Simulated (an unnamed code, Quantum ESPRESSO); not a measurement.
# O₂ in line between two Pb chains: ballistic transmission, part 3 of 4

How well does the junction conduct in the ballistic limit? It is: O₂ in line between two Pb chains.

Quantum ESPRESSO 7.5; plane-wave DFT, PBE, GBRV ultrasoft pseudopotentials; cross-check by the unnamed code with PAW datasets.

So far. Step 2 (SCF with pw.x): The run needed 16 iterations to bring the estimated error under 1e-07 Ry; the largest force on any atom, held or free, is 3.04 eV/Å. Step 3 (The open system): At no point does T exceed the number of channels.

## Step 4: The open system, with epsproj = 0.001

Level of this step: transmission by pwcond, lead and junction from one cell; plane-wave DFT, PBE, GBRV ultrasoft pseudopotentials (Quantum ESPRESSO).

A sensitivity test on the input.

The input, cond.w.in:

```
&inputcond
  outdir = './out'
  prefixt = 'scf'
  tran_file = 'cond.w.dat'
  bdl = 0.7733333333
  bds = 4.1760266667
  ikind = 1
  ewind = 4.0
  epsproj = 0.001
  nz1 = 7
  energy0 = 2.0
  denergy = -0.1
/
1
  0.00000000 0.00000000 1.00000000
41
```

Command:

```sh
OMP_NUM_THREADS=1 mpirun -n 2 pwcond.x -in cond.w.in > cond.w.out
```

The log of the run:

```text
[banner, memory and clock lines left out]
Program PWCOND v.7.5 starts
[citation notice left out]

[...]
./out/scf.save/

[...]
negative rho (up, down):  1.649E-01 0.000E+00
     Reading collected, re-writing distributed wavefunctions

===== INPUT FILE containing all the regions =====

     GEOMETRY:

     lattice parameter (alat)  =      14.1729  a.u.
     the volume                =   11888.9542 (a.u.)^3
     the cross section         =     200.8724 (a.u.)^2
     l of the unit cell        =       4.1760 (alat)
     number of atoms/cell      =           12
     number of atomic types    =            2

     crystal axes: (cart. coord. in units of alat)
               a(1) = (  1.0000  0.0000  0.0000 )
               a(2) = (  0.0000  1.0000  0.0000 )
               a(3) = (  0.0000  0.0000  4.1760 )

   Cartesian axes

     site n.     atom                  positions (alat units)
          1        Pb     tau(  1)=(  0.5000  0.5000  4.1760  )
          2        Pb     tau(  2)=(  0.5000  0.5000  0.3867  )
          3        Pb     tau(  3)=(  0.5000  0.5000  0.7733  )
          4        Pb     tau(  4)=(  0.5000  0.5000  1.1600  )
          5        Pb     tau(  5)=(  0.5000  0.5000  1.5467  )
          6        O      tau(  6)=(  0.5000  0.5000  1.8080  )
          7        O      tau(  7)=(  0.5000  0.5000  1.9813  )
          8        Pb     tau(  8)=(  0.5000  0.5000  2.2427  )
          9        Pb     tau(  9)=(  0.5000  0.5000  2.6294  )
         10        Pb     tau( 10)=(  0.5000  0.5000  3.0160  )
         11        Pb     tau( 11)=(  0.5000  0.5000  3.4027  )
         12        Pb     tau( 12)=(  0.5000  0.5000  3.7894  )

     nr1s                      =           54
     nr2s                      =           54
     nr3s                      =          225
     nr1sx                     =           54
     nr2sx                     =           54
     nr3sx                     =          225
     nr1                       =           60
     nr2                       =           60
     nr3                       =          250
     nr1x                      =           60
     nr2x                      =           60
     nr3x                      =          250

 _______________________________
  Radii of nonlocal spheres:

     type       ibeta     ang. mom.          radius (alat units)
       Pb         1         0                    0.1640
       Pb         2         0                    0.1640
       Pb         3         1                    0.1640
       Pb         4         1                    0.1640
       Pb         5         2                    0.1640
       Pb         6         2                    0.1640
       O          1         0                    0.0884
       O          2         0                    0.0884
       O          3         1                    0.0884
       O          4         1                    0.0884
       O          5         2                    0.0884
----- General information -----

--- T calc. with identical leads (ikind=1) ---

     nrx                       =           54
     nry                       =           54
     nz1                       =            7

     energy0               =         2.0E+00
     denergy               =        -1.0E-01
     nenergy               =         41
     ecut2d                =         3.4E+01
     ewind                 =         4.0E+00
     epsproj               =         1.0E-03

     number of k_|| points=    1
                       cryst. coord.
        k(    1) = (   0.0000000   0.0000000), wk =   1.0000000
----- Information about left/right lead -----

     nocros                   =           18
     noins                    =           18
     norb                     =           54
     norbf                    =          188
     nrz                      =           42

      iorb      type   ibeta   ang. mom.   m       position (alat)
        1        1       1        0        1   taunew(   1)=(  0.5000  0.5000  0.0000)
        2        1       2        0        1   taunew(   2)=(  0.5000  0.5000  0.0000)
[...]
54        1       6        2        5   taunew(  54)=(  0.5000  0.5000  0.7733)
    k slab    z(k)  z(k+1)     crossing(iorb=1,norb)
    1   0.0000 0.0184 0.0184   111111111111111111000000000000000000000000000000000000
    2   0.0184 0.0368 0.0184   111111111111111111000000000000000000000000000000000000
[...]
42   0.7549 0.7733 0.0184   000000000000000000000000000000000000111111111111111111
----- Information about scattering region -----

     noins                    =          152
     norb                     =          188
     norbf                    =          188
     nrz                      =          183

      iorb      type   ibeta   ang. mom.   m       position (alat)
        1        1       1        0        1   taunew(   1)=(  0.5000  0.5000  0.0000)
        2        1       2        0        1   taunew(   2)=(  0.5000  0.5000  0.0000)
[...]
188        1       6        2        5   taunew( 188)=(  0.5000  0.5000  3.4027)
 ngper, shell number =          545          70
 ngper, n2d =          545         100
---  E-Ef =    2.0000000  k =    0.0000000   0.0000000
---  ie =          1  ik =          1
 Nchannels of the left tip =            3
 Right moving states:
   k1(2pi/a)   k2(2pi/a)   E-Ef (eV)
  -0.2304775   0.0000249   2.0000000
  -0.2304775   0.0000249   2.0000000
   0.4164986   0.0000411   2.0000000
 Left moving states:
   k1(2pi/a)   k2(2pi/a)   E-Ef (eV)
   0.2304775   0.0000249   2.0000000
   0.2304775   0.0000249   2.0000000
  -0.4164986   0.0000411   2.0000000

 to transmit
 Band j to band i transmissions and reflections:
    j         i     |T_ij|^2    |R_ij|^2

    1 -->     1     0.21843     0.00154
    1 -->     2     0.00000     0.78002
    1 -->     3     0.00000     0.00000
   Total T_j, R_j =    0.21843  0.78157

    2 -->     1     0.00000     0.78002
    2 -->     2     0.21843     0.00154
    2 -->     3     0.00000     0.00000
   Total T_j, R_j =    0.21843  0.78157

    3 -->     1     0.00000     0.00000
    3 -->     2     0.00000     0.00000
    3 -->     3     0.26215     0.73785
   Total T_j, R_j =    0.26215  0.73785

E-Ef(ev), T(x2 spins) =    2.0000000   1.3980352
---  E-Ef =    1.9000000  k =    0.0000000   0.0000000
---  ie =          2  ik =          1
 Nchannels of the left tip =            3
 Right moving states:
   k1(2pi/a)   k2(2pi/a)   E-Ef (eV)
  -0.2485375   0.0000251   1.9000000
  -0.2485375   0.0000251   1.9000000
   0.4098683   0.0000412   1.9000000
 Left moving states:
   k1(2pi/a)   k2(2pi/a)   E-Ef (eV)
   0.2485375   0.0000251   1.9000000
   0.2485375   0.0000251   1.9000000
  -0.4098683   0.0000412   1.9000000

 to transmit
 Band j to band i transmissions and reflections:
    j         i     |T_ij|^2    |R_ij|^2

    1 -->     1     0.23179     0.00042
    1 -->     2     0.00000     0.76779
    1 -->     3     0.00000     0.00000
   Total T_j, R_j =    0.23179  0.76821

    2 -->     1     0.00000     0.76779
    2 -->     2     0.23179     0.00042
    2 -->     3     0.00000     0.00000
   Total T_j, R_j =    0.23179  0.76821

    3 -->     1     0.00000     0.00000
    3 -->     2     0.00000     0.00000
    3 -->     3     0.27995     0.72005
   Total T_j, R_j =    0.27995  0.72005

E-Ef(ev), T(x2 spins) =    1.9000000   1.4870625
---  E-Ef =    1.8000000  k =    0.0000000   0.0000000
---  ie =          3  ik =          1
 Nchannels of the left tip =            3
 Right moving states:
   k1(2pi/a)   k2(2pi/a)   E-Ef (eV)
  -0.2663855   0.0000252   1.8000000
  -0.2663855   0.0000252   1.8000000
   0.4032162   0.0000413   1.8000000
 Left moving states:
   k1(2pi/a)   k2(2pi/a)   E-Ef (eV)
   0.2663855   0.0000252   1.8000000
   0.2663855   0.0000252   1.8000000
  -0.4032162   0.0000413   1.8000000

 to transmit
 Band j to band i transmissions and reflections:
    j         i     |T_ij|^2    |R_ij|^2

    1 -->     1     0.24467     0.48676
    1 -->     2     0.00000     0.26857
    1 -->     3     0.00000     0.00000
   Total T_j, R_j =    0.24467  0.75533

    2 -->     1     0.00000     0.26857
    2 -->     2     0.24467     0.48676
    2 -->     3     0.00000     0.00000
   Total T_j, R_j =    0.24467  0.75533

    3 -->     1     0.00000     0.00000
    3 -->     2     0.00000     0.00000
    3 -->     3     0.28999     0.71001
   Total T_j, R_j =    0.28999  0.71001

E-Ef(ev), T(x2 spins) =    1.8000000   1.5586476
[... further energies and points left out ...]
---  E-Ef =   -1.8000000  k =    0.0000000   0.0000000
---  ie =         39  ik =          1
 Nchannels of the left tip =            1
 Right moving states:
   k1(2pi/a)   k2(2pi/a)   E-Ef (eV)
   0.1243051   0.0000431  -1.8000000
 Left moving states:
   k1(2pi/a)   k2(2pi/a)   E-Ef (eV)
  -0.1243051   0.0000431  -1.8000000

 to transmit
 Band j to band i transmissions and reflections:
    j         i     |T_ij|^2    |R_ij|^2

    1 -->     1     0.07142     0.92858
   Total T_j, R_j =    0.07142  0.92858

E-Ef(ev), T(x2 spins) =   -1.8000000   0.1428404
---  E-Ef =   -1.9000000  k =    0.0000000   0.0000000
---  ie =         40  ik =          1
 Nchannels of the left tip =            1
 Right moving states:
   k1(2pi/a)   k2(2pi/a)   E-Ef (eV)
   0.1132294   0.0000431  -1.9000000
 Left moving states:
   k1(2pi/a)   k2(2pi/a)   E-Ef (eV)
  -0.1132294   0.0000431  -1.9000000

 to transmit
 Band j to band i transmissions and reflections:
    j         i     |T_ij|^2    |R_ij|^2

    1 -->     1     0.06147     0.93853
   Total T_j, R_j =    0.06147  0.93853

E-Ef(ev), T(x2 spins) =   -1.9000000   0.1229490
---  E-Ef =   -2.0000000  k =    0.0000000   0.0000000
---  ie =         41  ik =          1
 Nchannels of the left tip =            1
 Right moving states:
   k1(2pi/a)   k2(2pi/a)   E-Ef (eV)
   0.1013947   0.0000431  -2.0000000
 Left moving states:
   k1(2pi/a)   k2(2pi/a)   E-Ef (eV)
  -0.1013947   0.0000431  -2.0000000

 to transmit
 Band j to band i transmissions and reflections:
    j         i     |T_ij|^2    |R_ij|^2

    1 -->     1     0.05143     0.94857
   Total T_j, R_j =    0.05143  0.94857

E-Ef(ev), T(x2 spins) =   -2.0000000   0.1028579
   T_tot     2.00000      0.13980E+01
   T_tot     1.90000      0.14871E+01
   T_tot     1.80000      0.15586E+01
   T_tot     1.70000      0.16202E+01
   T_tot     1.60000      0.16757E+01
   T_tot     1.50000      0.17279E+01
   T_tot     1.40000      0.17782E+01
   T_tot     1.30000      0.18275E+01
   T_tot     1.20000      0.18761E+01
   T_tot     1.10000      0.19238E+01
   T_tot     1.00000      0.19698E+01
   T_tot     0.90000      0.20135E+01
   T_tot     0.80000      0.20538E+01
   T_tot     0.70000      0.20884E+01
   T_tot     0.60000      0.20936E+01
   T_tot     0.50000      0.22855E+01
   T_tot     0.40000      0.22840E+01
   T_tot     0.30000      0.23398E+01
   T_tot     0.20000      0.24107E+01
   T_tot     0.10000      0.24861E+01
   T_tot    -0.00000      0.25494E+01
   T_tot    -0.10000      0.25750E+01
   T_tot    -0.20000      0.25310E+01
   T_tot    -0.30000      0.23859E+01
   T_tot    -0.40000      0.21149E+01
   T_tot    -0.50000      0.17023E+01
   T_tot    -0.60000      0.11565E+01
   T_tot    -0.70000      0.56785E+00
   T_tot    -0.80000      0.33892E+00
   T_tot    -0.90000      0.32062E+00
   T_tot    -1.00000      0.30173E+00
   T_tot    -1.10000      0.28237E+00
   T_tot    -1.20000      0.26265E+00
   T_tot    -1.30000      0.24271E+00
   T_tot    -1.40000      0.22266E+00
   T_tot    -1.50000      0.20261E+00
   T_tot    -1.60000      0.18261E+00
   T_tot    -1.70000      0.16270E+00
   T_tot    -1.80000      0.14284E+00
   T_tot    -1.90000      0.12295E+00
   T_tot    -2.00000      0.10286E+00

[...]
```

The changed values were drawn from a wide range, not chosen for quality; the comparison shows what they did here together.

Beside the run it was changed from:

```csv
quantity,this run,unchanged run,difference
"transmission at the Fermi level, one spin",1.275,1.245,0.029
"lead channels at the Fermi level, one spin",3,3,0
```

Over all energies T moves by up to 0.031, at 0.2 eV.

The physical values in this table move by up to 2.4 %.

(Continued in part 4 of 4.)

[Logs are printed without paths, hosts, clocks, repeated set-up lines and the standing remarks that a program may print on its own settings, such as how far it seeks lower states.]

[Hosts, paths, dates, database ids (printed as entryN), source tags and the programs' standing remarks are cut or masked in the printed files.]

[Maps of the electrostatic potential energy from the unnamed code leave out the sawtooth potential of an applied field or a dipole correction, so their vacuum need not be flat; planar profiles and work functions include it.]
